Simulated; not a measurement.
Computed with DFT PBE, scalar-relativistic, plane waves, PAW. Settings: cutoff 420 eV, Γ-centred meshes spaced at most about 0.3 Å⁻¹, and about 0.25 Å⁻¹ or finer for metals (2π included), Gaussian smearing. No spin polarisation in the final relaxations.

These are static total energies at zero pressure.

Two forms of Si5F were relaxed alike.

1.

```cif
data_structure
_symmetry_space_group_name_H-M 'P-6m2'
_symmetry_Int_Tables_number 187
_cell_length_a 2.6760
_cell_length_b 2.6760
_cell_length_c 13.2200
_cell_angle_alpha 90.000
_cell_angle_beta 90.000
_cell_angle_gamma 120.000
_cell_volume 81.98
loop_
_atom_site_label
_atom_site_type_symbol
_atom_site_symmetry_multiplicity
_atom_site_Wyckoff_symbol
_atom_site_fract_x
_atom_site_fract_y
_atom_site_fract_z
_atom_site_occupancy
Si1 Si 2 h 0.33333 0.66667 0.85273 1
Si2 Si 2 g 0.00000 0.00000 0.67445 1
Si3 Si 1 d 0.33333 0.66667 0.50000 1
F1 F 1 a 0.00000 0.00000 0.00000 1
```

2.

```cif
data_structure
_symmetry_space_group_name_H-M 'F-43m'
_symmetry_Int_Tables_number 216
_cell_length_a 7.1259
_cell_length_b 7.1259
_cell_length_c 7.1259
_cell_angle_alpha 90.000
_cell_angle_beta 90.000
_cell_angle_gamma 90.000
_cell_volume 361.84
loop_
_atom_site_label
_atom_site_type_symbol
_atom_site_symmetry_multiplicity
_atom_site_Wyckoff_symbol
_atom_site_fract_x
_atom_site_fract_y
_atom_site_fract_z
_atom_site_occupancy
Si1 Si 16 e 0.12580 0.37420 0.12580 1
Si2 Si 4 d 0.25000 0.25000 0.75000 1
F1 F 4 a 0.00000 0.00000 0.00000 1
```

Question: Which form is favoured at zero pressure, and by what margin per atom?

Answer: Cell 1 is lower, by 125 meV/atom. Cell 1 has space group P-6m2 (No. 187), 13.7 Å³/atom and no gap on its mesh; cell 2 has space group F-43m (No. 216), 15.1 Å³/atom and no gap. Counting Si atoms around F (those within 1.25 times the shortest such distance or 1.15 times the sum of covalent radii; the shortest distance is added where it is long for a bond), cell 1 has F 6 from 2.5 Å and cell 2 has F 16 from 3.0 Å. Cell 2 holds Si–Si bonds in all directions (shortest 2.50 Å); in cell 1 the shortest Si–Si distance is 2.68 Å, near bonding range too. The denser one is the lower, and pressure would at first widen the difference. Even the lower one lies +0.11 eV/atom against the reference forms of the elements (uncorrected), a margin that errors in the energy of the gaseous reference can exceed. Both come from invented guesses. A third cell relaxed alike, in Cmm2, lies 286 meV/atom below the lower of the two.

A magnetic state wasn't ruled out in cells without spin, among them P-6m2. Cells relaxed within their symmetry can be saddle points.

Time and hardware: 3 of the runs behind this (PBE cell relaxation; inputs of 6 atoms) took 17 s to 3.2 min of wall time each, on one thread of Intel Xeon Platinum 8488C (Sapphire Rapids). Launch command: `dft run input.yaml --threads 1 --pin off --max-ram 2560MiB --backend cpu --events-out ev --progress --plain --runs-dir out`. The hosts were shared with other jobs. The program was a development build.
